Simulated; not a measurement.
All numbers below come from DFT PBE, scalar-relativistic, plane waves, PAW. Several structures of ZrP3Os were relaxed, and the powder pattern of one of them was computed from 10° to 70° in 2θ (λ = 1.5406 Å; lines under 1 % are left out).

Cu Kα1 powder pattern (kinematic, no thermal factors).
2θ (°) (relative intensity): 10.04 (100), 20.17 (22), 23.48 (19), 25.59 (3), 30.45 (9), 31.14 (2), 33.44 (29), 35.00 (23), 38.80 (1), 39.36 (17), 41.00 (8), 45.85 (12), 47.78 (5), 48.02 (10), 49.19 (9), 51.92 (2), 52.58 (7), 53.90 (15), 54.12 (4), 57.93 (6), 63.18 (4), 63.37 (1), 64.93 (8)

Question: Which structure gives it?
A.

```
Zr P Os
1.0
     4.27593    0.00000    0.00000
     0.00000    4.27593    0.00000
     0.00000    0.00000    5.16149
Zr P Os
1 3 1
Direct
  0.00000 0.00000 0.11812
  0.00000 0.00000 0.60666
  0.50000 0.00000 0.81039
  0.00000 0.50000 0.81039
  0.50000 0.50000 0.59844
```

B.

```
Zr P Os
1.0
     4.59588    0.00000    0.00000
     0.00000    4.59588    0.00000
     0.00000    0.00000    4.59588
Zr P Os
1 3 1
Cartesian
  0.0000 0.0000 0.0000
  0.0000 2.2979 2.2979
  2.2979 2.2979 0.0000
  2.2979 0.0000 2.2979
  2.2979 2.2979 2.2979
```

C.

```
Zr P Os
1.0
     3.78656    0.00000    0.00000
     0.00000    3.78656    0.00000
     0.00000    0.00000    8.79885
Zr P Os
1 3 1
Cartesian
  0.0000 0.0000 4.3994
  1.8933 1.8933 6.6449
  1.8933 1.8933 2.1539
  1.8933 1.8933 0.0000
  1.8933 1.8933 4.3994
```

Answer: C. Its strongest line, at 2θ = 10.04°, has d = λ/(2 sin θ) = 8.799 Å and is the (0 0 1) reflection of the conventional P4/mmm cell with a = 3.787 Å, c = 8.799 Å. The others have their strongest lines at 27.1° (A); 27.4° (B).

The cells needn't be stable.
